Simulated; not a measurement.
# Sr₂CrSbO₆: relaxation

Run with:

```bash
dft run input.yaml --threads 2 --pin off --max-ram 4096MiB --backend cpu --events-out ev --progress --plain --runs-dir out
```

input.yaml:

```yaml
crystal:
  lattice:
    - [0.0, 3.95389048, 3.95389048]
    - [3.95389048, 0.0, 3.95389048]
    - [3.95389048, 3.95389048, 0.0]
  atoms:
    - { symbol: Cr, position: [0.0, 0.0, 0.0], spin: 3.0 }
    - { symbol: Sb, position: [0.5, 0.5, 0.5] }
    - { symbol: Sr, position: [0.25, 0.25, 0.25] }
    - { symbol: Sr, position: [0.75, 0.75, 0.75] }
    - { symbol: O, position: [0.750386298, 0.249613702, 0.249613702] }
    - { symbol: O, position: [0.249613702, 0.750386298, 0.750386298] }
    - { symbol: O, position: [0.249613702, 0.750386298, 0.249613702] }
    - { symbol: O, position: [0.750386298, 0.249613702, 0.750386298] }
    - { symbol: O, position: [0.249613702, 0.249613702, 0.750386298] }
    - { symbol: O, position: [0.750386298, 0.750386298, 0.249613702] }
kpoints:
  mp_grid: { grid: [5, 5, 5], shift: [0, 0, 0] }
magnetization:
  spin_polarized: true
scf:
  occupations: { method: fermi_dirac, width: 0.0207 }
  lower_state_search: "off"
hamiltonian:
  pseudopotentials: { kind: paw }
  xc: pbe
  hubbard:
    projectors: all-electron-ortho-atomic
    sites: [{ species: Cr, l: d, u_eff: 2.48 }]
basis:
  ecutwfc: 420
  fft_grid_basis: typed
relax:
  max_steps: 80
  f_tol: 0.03
output:
  forces: true
  stress: true
  eigenvalues: true
  bader: true
  populations: true
  elf: true
  write_potential: true
  volumetric_format: npy
  dos:
    e_range: [-12, 8]
    de: 0.05
    projected: { site_lists: { Cr: [Cr], O: [O], Sb: [Sb], Sr: [Sr] } }
checkpoint:
  read: saved_state
```

Origin of the cell: a known structure type with other elements, at an estimated volume, so it need not be a known compound.

The saved state is a converged single point of the same cell, with its larger moments on Cr1 up.

Steps:

```json
{"step": "1", "ΔF (meV/atom)": "0.0", "max force component (eV/Å)": "0.256", "SCF iterations": "8", "step was": "accepted"}
{"step": "2", "ΔF (meV/atom)": "-0.5", "max force component (eV/Å)": "0.040", "SCF iterations": "4", "step was": "accepted"}
{"step": "3", "ΔF (meV/atom)": "-0.5", "max force component (eV/Å)": "0.000", "SCF iterations": "4", "step was": "accepted"}
```

Step 1, with forces in eV/Å:

```xyz
10
Lattice="0.000 3.954 3.954 3.954 0.000 3.954 3.954 3.954 0.000" Properties=species:S:1:pos:R:3:forces:R:3 pbc="T T T" step=1
Cr    0.000    0.000    0.000    0.000    0.000    0.000
Sb    3.954    3.954    3.954    0.000    0.000    0.000
Sr    1.977    1.977    1.977    0.000    0.000    0.000
Sr    5.931    5.931    5.931    0.000    0.000    0.000
O     1.974    3.954    3.954    0.256    0.000    0.000
O     5.934    3.954    3.954   -0.256    0.000    0.000
O     3.954    1.974    3.954    0.000    0.256    0.000
O     3.954    5.934    3.954    0.000   -0.256    0.000
O     3.954    3.954    1.974    0.000    0.000    0.256
O     3.954    3.954    5.934    0.000    0.000   -0.256
```

Step 2, with forces in eV/Å:

```xyz
10
Lattice="0.000 3.954 3.954 3.954 0.000 3.954 3.954 3.954 0.000" Properties=species:S:1:pos:R:3:forces:R:3 pbc="T T T" step=2
Cr    0.000    0.000    0.000    0.000    0.000    0.000
Sb    3.954    3.954    3.954    0.000    0.000    0.000
Sr    1.977    1.977    1.977    0.000    0.000    0.000
Sr    5.931    5.931    5.931    0.000    0.000    0.000
O     1.979    3.954    3.954    0.040    0.000    0.000
O     5.928    3.954    3.954   -0.040    0.000    0.000
O     3.954    1.979    3.954    0.000    0.040    0.000
O     3.954    5.928    3.954    0.000   -0.040    0.000
O     3.954    3.954    1.979    0.000    0.000    0.040
O     3.954    3.954    5.928    0.000    0.000   -0.040
```

Step 3, with forces in eV/Å:

```xyz
10
Lattice="0.000 3.954 3.954 3.954 0.000 3.954 3.954 3.954 0.000" Properties=species:S:1:pos:R:3:forces:R:3 pbc="T T T" step=3
Cr    0.000    0.000    0.000    0.000    0.000    0.000
Sb    3.954    3.954    3.954    0.000    0.000    0.000
Sr    1.977    1.977    1.977    0.000    0.000    0.000
Sr    5.931    5.931    5.931    0.000    0.000    0.000
O     1.980    3.954    3.954    0.000    0.000    0.000
O     5.927    3.954    3.954    0.000    0.000    0.000
O     3.954    1.980    3.954    0.000    0.000    0.000
O     3.954    5.927    3.954    0.000    0.000    0.000
O     3.954    3.954    1.980    0.000    0.000    0.000
O     3.954    3.954    5.927    0.000    0.000    0.000
```

* Free energy lowered by: 0.5 meV/atom
* Final pressure: 3.87 GPa
* Relaxation steps listed: 3
* Site moments at the end (small spheres, which read low): Cr1 +2.4 μB
* Total moment: 3.00 μB

Caveats: no spin-orbit coupling, though heavy elements are present; the SCF threshold is looser than advised for a stress; the magnetic state was chosen at the start cell and may not be the lowest after relaxing; the relaxation held the start's symmetry, so the end may be a saddle point.

Time: 43 s on 2 threads of Intel(R) Xeon(R) Platinum 8488C (Sapphire Rapids) (shared host), peak memory 0.66 GiB, from a saved density.
